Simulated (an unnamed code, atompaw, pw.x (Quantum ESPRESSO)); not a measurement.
**carbon (C): does the PAW (atompaw) potential hold in the solid?**

* Element: C (Z = 6)
* Generator: atompaw 4.2.0.5
* Type: PAW
* Functional: LDA (PW92)
* Relativity: scalar-relativistic
* Frozen core: [He]
* Valence charge: 4
* Reference configuration: 2s2 2p2
* Partial waves: 2s (bound): rc 2.20 bohr; 2s channel at -0.35 Ry: rc 2.20 bohr; 2p (bound): rc 2.20 bohr; 2p channel at 0.45 Ry: rc 2.20 bohr; 3d channel at 0.2 Ry: rc 2.15 bohr
* Local potential: troulliermartins scheme with l = 3 at 0.5 Ry, radius 1.65 bohr
* Core correction: smooth core density matched at 1.45 bohr
* Augmentation charge: besselshape compensation charge, radius 1.90 bohr; PAW radius 2.20 bohr; waves and projectors: custom polynom2 7 10 vanderbiltortho

Atomic tests: cutoffs needed: 10 Ry and 18 Ry (the cutoffs (Ry, on a coarse ladder) from which the occupation-weighted sum of valence levels, in a spherical-Bessel basis at the reference potential, stays within 10 and 1 mRy of its value at 400 Ry); ghost test: no extra level below or beside the all-electron valence levels (s, p, d, f tested) (spherical-Bessel basis up to 400 Ry, 20 bohr box); lowest eigenvalue of the overlap operator: 0.92 (s channel).

Crystal test: diamond C in pw.x 7.5, no spin, 13³ k-points, Fermi–Dirac smearing 0.01 Ry, cutoffs 40/400 Ry. The lattice is a test structure that the element need not adopt, and mesh and smearing are coarse.

pw.x input:

```
&control
  calculation='scf', prefix='x', pseudo_dir='./', outdir='./tmp', tstress=.true., disk_io='none'
/
&system
  ibrav=0, nat=2, ntyp=1, ecutwfc=40, ecutrho=400, nbnd=11,
  occupations='smearing', smearing='fd', degauss=0.01
/
&electrons
  conv_thr=1e-09, mixing_beta=0.4, electron_maxstep=70
/
ATOMIC_SPECIES
C 1.0 C.UPF
CELL_PARAMETERS angstrom
  0.00000000 1.76570891 1.76570891
  1.76570891 0.00000000 1.76570891
  1.76570891 1.76570891 0.00000000
ATOMIC_POSITIONS crystal
C 0.0000 0.0000 0.0000
C 0.2500 0.2500 0.2500
K_POINTS automatic
13 13 13 0 0 0
```

```bash
pw.x < C.scf.in > C.scf.out
```

Q: How does the run end?

A: It converges; the pressure is 62.50 GPa against 0.26 GPa from all-electron LAPW. The largest radius (2.20 bohr) exceeds half the bond length (1.44 bohr), so the spheres overlap, which is one possible source of error among others. This is a poor potential for the solid. The logarithmic derivative shows an extra or strongly shifted pseudo pole above the reference energy (d near 1.02 Ry). The log shows:

```
     scf convergence threshold =      1.0E-09
     Exchange-correlation= SLA PW NOGX NOGC
     number of k points=    84  Fermi-Dirac smearing, width (Ry)=  0.0100
     iteration #  1     ecut=    40.00 Ry     beta= 0.40
     total energy              =     -35.56128879 Ry
     estimated scf accuracy    <       0.12394106 Ry
     iteration #  2     ecut=    40.00 Ry     beta= 0.40
     total energy              =     -35.55997354 Ry
     estimated scf accuracy    <       0.03058266 Ry
     iteration #  3     ecut=    40.00 Ry     beta= 0.40
     total energy              =     -35.56315718 Ry
     estimated scf accuracy    <       0.00019709 Ry
     iteration #  4     ecut=    40.00 Ry     beta= 0.40
     c_bands:  1 eigenvalues not converged
     c_bands:  1 eigenvalues not converged
     c_bands:  1 eigenvalues not converged
     c_bands:  1 eigenvalues not converged
     [... 4 repeated lines left out ...]
     total energy              =     -35.56334239 Ry
     estimated scf accuracy    <       0.00000646 Ry
     iteration #  5     ecut=    40.00 Ry     beta= 0.40
     [... 1 repeated lines left out ...]
     total energy              =     -35.56334559 Ry
     estimated scf accuracy    <       0.00000117 Ry
     iteration #  6     ecut=    40.00 Ry     beta= 0.40
     total energy              =     -35.56334567 Ry
     estimated scf accuracy    <       0.00000014 Ry
     iteration #  7     ecut=    40.00 Ry     beta= 0.40
     total energy              =     -35.56334567 Ry
     estimated scf accuracy    <          1.3E-09 Ry
     iteration #  8     ecut=    40.00 Ry     beta= 0.40
     the Fermi energy is    15.4681 ev
!    total energy              =     -35.56334567 Ry
     estimated scf accuracy    <          2.1E-10 Ry
     smearing contrib. (-TS)   =      -0.00000000 Ry
     convergence has been achieved in   8 iterations
          total   stress  (Ry/bohr**3)                   (kbar)     P=      625.04
     Message from routine punch:
     Nothing written, as per user request (disk_io='none')
```

Time and hardware: one of the runs behind this, made with atompaw, took 1.9 s of wall time on one thread of Intel Xeon Platinum 8375C. The command was `atompaw < C.input > C.log`. The machine was shared with other jobs.
